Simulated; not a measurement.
Level of theory: DFT PBE, scalar-relativistic, plane waves, PAW. Settings: cutoff 420 eV, Γ-centred meshes spaced at most about 0.3 Å⁻¹, and about 0.25 Å⁻¹ or finer for metals (2π included), Gaussian smearing. No spin polarisation.

All energies are static (0 K, no zero-point motion).

Two forms of MgTi₂N₃ were relaxed alike.

A.

```xyz
6
Lattice="3.0099 0.0000 0.0000 -1.5049 2.6066 0.0000 0.0000 0.0000 7.4903" Properties=species:S:1:pos:R:3 pbc="T T T"
Mg    0.0000    0.0000    3.7451
Ti    0.0000    1.7378    1.2439
Ti    1.5049    0.8689    6.2463
N     0.0000    1.7378    5.1000
N     1.5049    0.8689    2.3903
N     0.0000    0.0000    0.0000
```

B.

```xyz
12
Lattice="5.2627 -3.0792 0.0000 5.2627 3.0792 0.0000 0.0000 0.0000 4.2644" Properties=species:S:1:pos:R:3 pbc="T T T"
Mg    5.2627   -0.9916    3.1983
Mg    5.2627    0.9916    1.0661
Ti    8.7688   -1.0026    3.1983
Ti    1.7566   -1.0026    3.1983
Ti    8.7688    1.0026    1.0661
Ti    1.7566    1.0026    1.0661
N     1.8375    0.9890    3.1983
N     8.6878    0.9890    3.1983
N     5.2627    1.1691    3.1983
N     1.8375   -0.9890    1.0661
N     5.2627   -1.1691    1.0661
N     8.6878   -0.9890    1.0661
```

Question: Which form is favoured at zero pressure, and by what margin per atom?

Answer: A is lower, by 47 meV/atom. A has Mg and Ti ordered on rock salt sites, space group P-3m1 (No. 164), 9.8 Å³/atom and no gap on its mesh; B has space group Cmcm (No. 63), 11.5 Å³/atom and no gap. Counting N atoms around Mg and Ti (those within 1.25 times the shortest such distance or 1.15 times the sum of covalent radii, 1.27 where that leaves under three), A has Mg 6, Ti 6 and B has Mg 5, Ti 5. The denser one is the lower, and pressure would at first widen the difference. In A, around Mg lie 6 N at 2.20 Å, 6 Mg at 3.01 Å and 6 Ti at 3.05 Å; Ti is surrounded by 6 N at 2.08–2.14 Å, 9 Ti at 3.01–3.03 Å and 3 Mg at 3.05 Å; N on a site of symmetry 3m is surrounded by 3 Ti at 2.08 Å and 3 Mg at 2.20 Å; 1 more site not described. In B, Mg is surrounded by 5 N at 2.14–2.16 Å, 2 Mg at 2.91 Å and 4 Ti at 2.97 Å; Ti has 3 N at 1.98–1.99 Å, 2 N at 2.13 Å, 4 Ti at 2.93–2.96 Å and 2 Mg at 2.97 Å; N on a site of symmetry m is surrounded by 2 Ti at 1.99 Å, 2 Ti at 2.13 Å and 1 Mg at 2.14 Å; 1 more site not described. Both come from invented guesses.

A magnetic state wasn't ruled out in cells without spin, among them P-3m1. Cells relaxed within their symmetry can be saddle points.
